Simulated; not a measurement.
**SnO2: start and end of a relaxation**

A trial structure of SnO2 was built thus: sheets of the CoO2 type stacked, one a cell (C2/m, No. 12) (elements of the layers in order: SnO2 (CoO2 type)). A sheet's type names the database crystal that the layer was cut from.

start:

Space group C2/m (No. 12). a = 5.449 Å, b = 3.238 Å, c = 4.701 Å, α = 90.00°, β = 90.00°, γ = 90.00°
| atom | site | symmetry | x | y | z |
| --- | --- | --- | --- | --- | --- |
| Sn | 2a | 2/m | 0.0000 | 0.0000 | 0.0000 |
| O | 4i | m | 0.6652 | 0.0000 | 0.7776 |

Computed with DFT PBE+D3(BJ), scalar-relativistic, plane waves, PAW. Cutoff 420 eV, Gaussian smearing, Γ-centred meshes. Cell and atoms relax on a converged mesh. The steps can't lower the symmetry of their start. No spin polarisation.

end:

Space group P-3m1 (No. 164). a = 3.216 Å, b = 3.216 Å, c = 4.600 Å, α = 90.00°, β = 90.00°, γ = 120.00°
| atom | site | symmetry | x | y | z |
| --- | --- | --- | --- | --- | --- |
| Sn | 1a | -3m. | 0.0000 | 0.0000 | 0.0000 |
| O | 2d | 3m. | 0.3333 | 0.6667 | 0.7803 |

The symmetry goes from C2/m (No. 12) to P-3m1 (No. 164). The end has the cadmium iodide type. The volume per atom shrinks by 0.6 %, from 13.8 to 13.7 Å³. The shortest distance goes from 2.10 Å (Sn–O) to 2.11 Å (Sn–O). The end is written in a standard setting, so origin, axes and order of atoms can differ from the start's.

```
Volume per atom                            : 13.7 Å³
Density                                    : 6.1 g/cm³
Energy over the elements                   : −1.535 eV/atom
Gap on the 10×10×6 mesh of the 3-atom cell : 1.88 eV
```

The zero of energy is the elements' standard structures at the same level (O₂ as a molecule); no fitted shifts are applied. The references include grey tin. It lies below the elements, which doesn't yet make it stable against other compounds or structures.

The last run used Gaussian smearing of 0.02 eV. Kohn–Sham gaps at this level usually fall short of measured ones. A later test with randomly moved atoms came back to the same energy, though modes that don't fit the test's cell weren't probed. In all, the 2 runs took 2.2 min on 1 thread of Intel(R) Xeon(R) Processor @ 2.50GHz (Skylake/Cascade Lake) (shared host).
